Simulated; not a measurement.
Structure search for MgGa2O2

Theory: DFT PBE, scalar-relativistic, plane waves, PAW. All cells share a 420 eV cutoff and Γ-centred k meshes spaced at most about 0.3 Å⁻¹ (about 0.25 or finer for metals, 2π included). No spin polarisation.

The zero of energy is the elements' standard structures at the same level (O₂ as a molecule); no fitted shifts are applied.

These are static total energies at zero pressure. Larger cells and other orderings weren't all tried, so the list isn't exhaustive. Weakly bound directions are ill-defined at this level, which has no dispersion term (Immm), and this can change margins and order among such cells. Kohn–Sham gaps at this level usually fall short of measured ones.

Invented guesses were relaxed alike, and ends that match in structure were merged. ΔE counts from the first row. Coordination counts O atoms around Ga and Mg (those within 1.25 times the shortest such distance or 1.15 times the sum of covalent radii).

```json
{"#": "1", "reached from": "MgH2O2 type (C2/m), changed on relaxing", "type and space group": "P-3m1 (No. 164)", "atoms": "5", "Å³/atom": "14.0", "coordination": "Mg 6, Ga 1", "ΔE (meV/atom)": "0", "gap on mesh (eV)": "0.00"}
{"#": "2", "reached from": "La2InNi2 type (Pbam)", "type and space group": "Pbam (No. 55)", "atoms": "10", "Å³/atom": "16.4", "coordination": "Mg 4, Ga 2", "ΔE (meV/atom)": "150", "gap on mesh (eV)": "0.37"}
{"#": "3", "reached from": "Na2NiO2 type (Immm)", "type and space group": "Immm (No. 71)", "atoms": "5", "Å³/atom": "20.8", "coordination": "Mg 4, Ga 2", "ΔE (meV/atom)": "251", "gap on mesh (eV)": "0.59"}
```

The lowest: Space group P-3m1 (No. 164), trigonal, a = 3.331 Å, c = 7.296 Å. Mg is surrounded by 6 O at 2.18 Å; Ga has 1 O at 1.81 Å; O has 1 Ga at 1.81 Å and 3 Mg at 2.18 Å. Its energy over the elements is −1.48 eV/atom. It lies below the elements, which doesn't yet make it stable against other compounds or structures. An observed structure of this formula, if there is one, may be missing.

```
Mg Ga O
1.0
     3.33118    0.00000    0.00000
    -1.66559    2.88489    0.00000
     0.00000    0.00000    7.29554
Mg Ga O
1 2 2
Direct
  0.00000 0.00000 0.00000
  0.33333 0.66667 0.61069
  0.66667 0.33333 0.38931
  0.33333 0.66667 0.85813
  0.66667 0.33333 0.14187
```

The second: Space group Pbam (No. 55), orthorhombic, a = 7.465 Å, b = 7.619 Å, c = 2.890 Å. Mg is surrounded by 4 O at 2.06 Å and 2 Ga at 2.87 Å; around Ga lie 2 O at 2.02 Å, 3 Ga at 2.81–2.89 Å and 1 Mg at 2.87 Å; O has 2 Ga at 2.02 Å and 2 Mg at 2.06 Å. Counting O atoms around Ga and Mg, the first has Mg 6, Ga 1 and the second has Mg 4, Ga 2. Cells relaxed within their symmetry can be saddle points.

```
Mg Ga O
1.0
     7.46495    0.00000    0.00000
     0.00000    7.61888    0.00000
     0.00000    0.00000    2.89039
Mg Ga O
2 4 4
Direct
  0.50000 0.50000 0.00000
  0.00000 0.00000 0.00000
  0.38083 0.14248 0.00000
  0.61916 0.85752 0.00000
  0.88084 0.35752 0.00000
  0.11916 0.64248 0.00000
  0.54447 0.68677 0.50000
  0.45553 0.31323 0.50000
  0.04447 0.81323 0.50000
  0.95553 0.18677 0.50000
```

Some types were kept out of the candidates beforehand, so the set may lack a known form.
